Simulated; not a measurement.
Level of theory: DFT PBE, scalar-relativistic, plane waves, PAW. Settings: cutoff 420 eV, Γ-centred meshes spaced at most about 0.3 Å⁻¹, and about 0.25 Å⁻¹ or finer for metals (2π included), Gaussian smearing. No spin polarisation.

Formation energies are uncorrected and refer to the elements' standard structures at the same level (N₂ as a molecule).

Temperature and zero-point effects are left out. Larger cells and other orderings weren't all tried, so the list isn't exhaustive.

A search for Lu2ScN3 gave 5 distinct relaxed structures. Coordination counts N atoms around Lu and Sc (those within 1.25 times the shortest such distance or 1.15 times the sum of covalent radii, 1.27 where that leaves under three; a plus sign parts nearer from farther groups; the shortest distance is added where it exceeds 1.18 times the sum of covalent radii). Cells relaxed within their symmetry can be saddle points.

Question: What is the best candidate for Lu2ScN3?

Answer: The one with Lu and Sc ordered on rock salt sites, space group P-3m1 (No. 164), reached from: Li3CeBi2 type (P-3m1). It has a = 3.311 Å, c = 8.102 Å, 12.8 Å³/atom, no gap on the mesh. Lu has 6 N at 2.36 Å and 3 Sc at 3.28 Å; Sc is surrounded by 6 N at 2.30 Å and 6 Lu at 3.28 Å; around N on a site of symmetry 3m lie 3 Sc at 2.30 Å and 3 Lu at 2.36 Å; N on a site of symmetry -3m has 6 Lu at 2.36 Å. Its energy over the elements is −1.78 eV/atom. It lies below the elements, which doesn't yet make it stable against other compounds or structures. An observed structure of this formula, if there is one, may be missing.

```xyz
6
Lattice="3.3110 0.0000 0.0000 -1.6555 2.8674 0.0000 0.0000 0.0000 8.1021" Properties=species:S:1:pos:R:3 pbc="T T T"
Lu    0.0000    1.9116    2.6652
Lu    1.6555    0.9558    5.4370
Sc    0.0000    0.0000    0.0000
N     0.0000    1.9116    6.8145
N     1.6555    0.9558    1.2876
N     0.0000    0.0000    4.0511
```

Question: How much higher is the P6/mmm structure with 14.3 Å³/atom and coordination Lu 2+3, Sc 2+6 (reached from: random cell)?

Answer: 1.64 eV/atom. It has no gap on its mesh.

Question: How much higher is the P6/mmm structure with 25.3 Å³/atom and coordination Lu 3, Sc 12 from 4.0 Å (reached from: random cell)?

Answer: 2.48 eV/atom. It has no gap on its mesh.
